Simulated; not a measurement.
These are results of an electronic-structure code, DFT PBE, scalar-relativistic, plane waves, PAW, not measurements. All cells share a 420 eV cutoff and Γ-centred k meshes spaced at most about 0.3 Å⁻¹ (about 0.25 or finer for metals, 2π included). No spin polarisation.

Each guess is relaxed in cell and atoms at zero pressure, on a coarse mesh first where it starts far from rest and then on a converged one. The steps can't lower the symmetry of the start, but it can rise. Energies are static (0 K, no zero-point motion).

Two unrelaxed guesses for YTaSe₃:

A.

```cif
data_structure
_symmetry_space_group_name_H-M 'Pm-3m'
_symmetry_Int_Tables_number 221
_cell_length_a 5.1106
_cell_length_b 5.1106
_cell_length_c 5.1106
_cell_angle_alpha 90.000
_cell_angle_beta 90.000
_cell_angle_gamma 90.000
_cell_volume 133.48
loop_
_atom_site_label
_atom_site_type_symbol
_atom_site_symmetry_multiplicity
_atom_site_Wyckoff_symbol
_atom_site_fract_x
_atom_site_fract_y
_atom_site_fract_z
_atom_site_occupancy
Y1 Y 1 b 0.50000 0.50000 0.50000 1
Ta1 Ta 1 a 0.00000 0.00000 0.00000 1
Se1 Se 3 d 0.50000 0.00000 0.00000 1
```

B.

```cif
data_structure
_symmetry_space_group_name_H-M 'P6_3/mmc'
_symmetry_Int_Tables_number 194
_cell_length_a 7.4245
_cell_length_b 7.4245
_cell_length_c 6.2366
_cell_angle_alpha 90.000
_cell_angle_beta 90.000
_cell_angle_gamma 120.000
_cell_volume 297.72
loop_
_atom_site_label
_atom_site_type_symbol
_atom_site_symmetry_multiplicity
_atom_site_Wyckoff_symbol
_atom_site_fract_x
_atom_site_fract_y
_atom_site_fract_z
_atom_site_occupancy
Y1 Y 2 d 0.33333 0.66667 0.75000 1
Ta1 Ta 2 a 0.00000 0.00000 0.00000 1
Se1 Se 6 h 0.83333 0.66666 0.75000 1
```

**Question.** Do they relax into the same structure? If not, which is lower?

**Answer.** No. B ends lower, by 244 meV/atom. A: Pm-3m at 26.7 Å³/atom → Pm-3m (cubic perovskite type) at 25.1 Å³/atom; B: P6_3/mmc at 29.8 Å³/atom → P6_3/mmc (hexagonal perovskite (2H) type) at 23.2 Å³/atom. Counting Se atoms around Ta and Y (those within 1.25 times the shortest such distance or 1.15 times the sum of covalent radii), the end of A and the end of B both have Y 12, Ta 6. End of A. Conventional cell: a = 5.009 Å. Around Y lie 12 Se at 3.54 Å; Ta is surrounded by 6 Se at 2.50 Å; Se has 2 Ta at 2.50 Å, 4 Y at 3.54 Å and 8 Se at 3.54 Å. End of B. Conventional cell: a = 7.047 Å, c = 5.405 Å. Y is surrounded by 6 Se at 3.25 Å and 6 Se at 3.53 Å; around Ta lie 6 Se at 2.63 Å and 2 Ta at 2.70 Å; Se is surrounded by 2 Ta at 2.63 Å, 2 Se at 3.14 Å, 2 Y at 3.25 Å, 4 Se at 3.52 Å and 2 Y at 3.53 Å.

Ends held by symmetry can be saddle points. These runs have no spin–orbit coupling, which can matter for Ta.
